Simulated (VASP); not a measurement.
# BiTe: energy along a vibration (SMASS = -2)

BiTe, R3m (no. 160), 2 atoms in the cell. R2SCAN, energy along a line of displacements; PAW potentials Bi_d, Te (PBE set).

Mode: optical mode at Gamma along [111]; Step along the mode (Å): 0.02.

## Input

INCAR:
```
METAGGA = R2SCAN ; LMIXTAU = T
PREC = Accurate ; ENCUT = 320
EDIFF = 1E-7 ; ALGO = Normal
LREAL = F ; LASPH = T
ISMEAR = 1 ; SIGMA = 0.15
ISYM = 0 ; LWAVE = F
LCHARG = F ; IBRION = 0
SMASS = -2 ; POTIM = 1
NSW = 9 ; NELMIN = 4
KPAR = 2
```

KPOINTS:
```
Automatic mesh
0
Gamma
  10 10 10
  0 0 0
```

POSCAR:
```
BiTe
1.0
    0.0000000000      3.2350000000      3.2350000000
    3.2350000000      0.0000000000      3.2350000000
    3.2350000000      3.2350000000      0.0000000000
Bi Te
1 1
Direct
   -0.0027063685     -0.0027063685     -0.0027063685
    0.5044324293      0.5044324293      0.5044324293

    0.0043775511   0.0043775511   0.0043775511
   -0.0071694543  -0.0071694543  -0.0071694543
```

Commands:
```
cat potpaw_PBE.64/Bi_d/POTCAR potpaw_PBE.64/Te/POTCAR > POTCAR
mpirun -np 2 vasp_std > vasp.out
```

## Result

- Harmonic frequency (THz, negative if unstable): 2.87
- Force constant (eV/Å²): 2.66
- Cubic term (eV/Å³): 0.0
- Quartic term (eV/Å⁴): -2

Energy along the mode:

| Displacement (Å) | Energy (meV) |
|---|---|
| -0.080 | 8.443 |
| -0.060 | 4.768 |
| -0.040 | 2.126 |
| -0.020 | 0.533 |
| 0.000 | 0.000 |
| 0.020 | 0.533 |
| 0.040 | 2.126 |
| 0.060 | 4.768 |
| 0.080 | 8.443 |

OSZICAR:
```
N       E                     dE             d eps       ncg     rms          rms(c)
DAV:   1     0.540771347425E+02    0.54077E+02   -0.80465E+03 14244   0.103E+03
DAV:   2    -0.799909148481E+02   -0.13407E+03   -0.13238E+03 16152   0.313E+02
DAV:   3    -0.883161414064E+02   -0.83252E+01   -0.82167E+01 17802   0.891E+01
DAV:   4    -0.884912766521E+02   -0.17514E+00   -0.17484E+00 16486   0.152E+01
DAV:   5    -0.884978361534E+02   -0.65595E-02   -0.65594E-02 18588   0.246E+00    0.539E+00
DAV:   6    -0.840829292713E+02    0.44149E+01   -0.12794E+00 16920   0.194E+01    0.394E+00
DAV:   7    -0.837713977988E+02    0.31153E+00   -0.80214E-01 14112   0.936E+00    0.161E+00
DAV:   8    -0.839677466845E+02   -0.19635E+00   -0.83085E-01 14112   0.649E+00    0.462E-01
DAV:   9    -0.839948297690E+02   -0.27083E-01   -0.24014E-02 16062   0.117E+00    0.423E-01
DAV:  10    -0.839888140722E+02    0.60157E-02   -0.37438E-03 20108   0.400E-01    0.604E-01
DAV:  11    -0.840167211449E+02   -0.27907E-01   -0.60336E-02 14112   0.168E+00    0.466E-01
DAV:  12    -0.840170149806E+02   -0.29384E-03   -0.46859E-03 14856   0.526E-01    0.247E-01
[... left out ...]
      7 T= 12705. E= -.82381553E+02 F= -.84023790E+02 E0= -.84023229E+02  EK= 0.16422E+01 SP= 0.00E+00 SK= 0.00E+00
      8 T= 12705. E= -.82378911E+02 F= -.84021149E+02 E0= -.84020645E+02  EK= 0.16422E+01 SP= 0.00E+00 SK= 0.00E+00
[... last step whole ...]
       N       E                     dE             d eps       ncg     rms          rms(c)
DAV:   1    -0.840174520014E+02    0.36966E-02   -0.14568E-02 23670   0.134E+00    0.907E-04
DAV:   2    -0.840174670728E+02   -0.15071E-04   -0.78994E-06 14160   0.315E-02    0.117E-03
DAV:   3    -0.840174735556E+02   -0.64828E-05   -0.12270E-06 14304   0.130E-02    0.515E-04
DAV:   4    -0.840174735294E+02    0.26273E-07   -0.20507E-08  8166   0.154E-03
      9 T= 12705. E= -.82375236E+02 F= -.84017474E+02 E0= -.84017056E+02  EK= 0.16422E+01 SP= 0.00E+00 SK= 0.00E+00
```

Limits: NELMIN = 4 forces that many electronic steps, so a loose EDIFF looks better here than it is.

VASP 6.6.1 took 1857 s on 2 cores (Intel Xeon Platinum 8259CL @ 2.50GHz (Skylake/Cascade Lake)), a shared host.
